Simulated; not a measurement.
Method: DFT PBE, scalar-relativistic, plane waves, PAW. All cells share a 420 eV cutoff and Γ-centred k meshes spaced about 0.3 Å⁻¹ or finer (0.25 for metals, 2π included). No spin polarisation in the final relaxations.

Each of these unrelaxed guesses is relaxed in cell and atoms within its symmetry. A guess keeps its type if space group and coordination stay and the shape of the cell changes little (axis ratios within about 15 %, angles within 6°); the volume may change.

1. Cd4SeS3

```
Cd Se S
1.0
    -2.94646    2.94646    5.80472
     2.94646   -2.94646    5.80472
     2.94646    2.94646   -5.80472
Cd Se S
4 1 3
Direct
  0.50000 0.00000 0.50000
  0.00000 0.50000 0.50000
  0.74768 0.74768 0.00000
  0.25232 0.25232 0.00000
  0.50000 0.50000 0.00000
  0.25000 0.75000 0.50000
  0.75000 0.25000 0.50000
  0.00000 0.00000 0.00000
```

2. Lu2SiO

```
Lu Si O
1.0
    -3.48952    3.48952    2.93522
     3.48952   -3.48952    2.93522
     3.48952    3.48952   -2.93522
Lu Si O
4 2 2
Direct
  0.22940 0.72940 0.05297
  0.67643 0.17643 0.94703
  0.72940 0.67643 0.50000
  0.17643 0.22940 0.50000
  0.78304 0.28304 0.50000
  0.28304 0.78304 0.50000
  0.94465 0.94465 0.00000
  0.44465 0.44465 0.00000
```

3. Zr2Si4GePd

```
Zr Si Ge Pd
1.0
    -3.34374    3.34374    2.89757
     3.34374   -3.34374    2.89757
     3.34374    3.34374   -2.89757
Zr Si Ge Pd
2 4 1 1
Direct
  0.50000 0.00000 0.50000
  0.00000 0.50000 0.50000
  0.90182 0.55937 0.00000
  0.55937 0.90182 0.00000
  0.09818 0.09818 0.65755
  0.44063 0.44063 0.34245
  0.50000 0.50000 0.00000
  0.00000 0.00000 0.00000
```

Question: Which guesses survive the relaxation?

Answer: Guess 1 keeps its type.

| guess | kept | start group | end group | V start (Å³/atom) | V end | b/a and c/a, end over start | nearest neighbours start | nearest neighbours end |
| --- | --- | --- | --- | --- | --- | --- | --- | --- |
| 1 | yes | I4/mmm | I4/mmm | 25.2 | 21.5 | 1.00, 1.01 | Cd 6, S 6, Se 6 | Cd 6, S 6, Se 6 |
| 2 | no | I4cm | P4/mmm | 17.9 | 19.3 | - | Lu 3, O 4, Si 2 | Lu 2, O 4, Si 8 |
| 3 | no | I-42m | I-42m | 16.2 | 16.6 | 1.00, 1.44 | Ge 4, Pd 4, Si 2, Zr 10 | Ge 4, Pd 4, Si 6, Zr 12 |

Neighbours count within 15 % of an atom's shortest distance; end groups are read at 0.02 Å (0.05 Å in metals).

The zero gap of Cd4SeS3 I4/mmm may come from the functional, which often closes small gaps. With atoms moved at random, Zr2Si4GePd I-42m came back. The Lu2SiO P4/mmm cell has imaginary phonons, to 38i cm⁻¹ on its k mesh, which in a cell without a gap can be an artefact. Without a clear test, and held by symmetry: Cd4SeS3 I4/mmm.

Timing: 6 of the runs behind this (PBE cell relaxation; inputs of 4 to 8 atoms) needed 12 s to 2.4 min of wall time each (median 83 s), on one thread of various Intel Xeon processors. Launch command: `dft run input.yaml --threads 1 --pin off --max-ram 2560MiB --backend cpu --events-out ev --progress --plain --runs-dir out`. The hosts were shared with other jobs. The program was a development build.
